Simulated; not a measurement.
**Equilibrium volume of LiF by functional**

```cif
data_structure
_symmetry_space_group_name_H-M 'F-43m'
_symmetry_Int_Tables_number 216
_cell_length_a 4.3651
_cell_length_b 4.3651
_cell_length_c 4.3651
_cell_angle_alpha 90.000
_cell_angle_beta 90.000
_cell_angle_gamma 90.000
_cell_volume 83.17
loop_
_atom_site_label
_atom_site_type_symbol
_atom_site_symmetry_multiplicity
_atom_site_Wyckoff_symbol
_atom_site_fract_x
_atom_site_fract_y
_atom_site_fract_z
_atom_site_occupancy
Li1 Li 4 a 0.00000 0.00000 0.00000 1
F1 F 4 d 0.25000 0.25000 0.75000 1
```

The runs use the primitive cell with vectors (0.000, 2.183, 2.183), (2.183, 0.000, 2.183), (2.183, 2.183, 0.000) Å, to which the k mesh refers.

The structure is cubic, space group F-43m (No. 216). Conventional cell: a = 4.365 Å, b = 4.365 Å, c = 4.365 Å, α = 90.00°, β = 90.00°, γ = 90.00°. Li (site symmetry -43m) has 4 F at 1.89 Å as nearest neighbours. F (site symmetry -43m) is surrounded by 4 Li at 1.89 Å.

The structure comes from a relaxation in the same program, started in the zincblende type, and has space group F-43m. Whether it is a known phase or the ground state wasn't checked.

All-electron LAPW, scalar-relativistic.

Numerical set-up: a Γ-centred 16×16×16 k mesh, Fermi–Dirac smearing of 0.03 eV, basis error target 0.5 meV/atom, no spin polarisation.

With PBE, a Birch–Murnaghan fit over five volumes gives V0 = 10.39 Å³/atom, B0 = 51.6 GPa and B0′ = 4.11. At the listed cell (10.40 Å³/atom) the functionals give these pressures:

| functional | P (GPa) |
| --- | --- |
| PBE | -0.06 |
| LDA | -5.67 |
| PBEsol | -1.97 |
| r²SCAN | -2.76 |

Question: Taking the stiffness at this cell, B = B0 + B0′P = 51.4 GPa, to hold for all functionals, estimate each one's zero-pressure volume for this shape.

Answer: Murnaghan's form from the cell, V0 = V (1 − B0′P/B)^(−1/B0′), gives PBEsol 10.03, r²SCAN 9.90 Å³/atom, against 10.39 for PBE; in length, PBEsol -1.1 %, r²SCAN -1.6 % from PBE. Each functional's own stiffness differs, by 20 to 30 % at times, and the shifts of volume are uncertain by as much. LDA lies too far from zero pressure for this estimate.

Run times: 8 timed runs behind this (inputs of 2 atoms) needed 17 to 21 s of wall time each (median 19 s), on one thread (processor not recorded). Launch command of the longest: `dft run input.yaml --threads 1 --pin off --max-ram 2048MiB --backend cpu --events-out ev --progress --plain --runs-dir out`. The program was a development build.
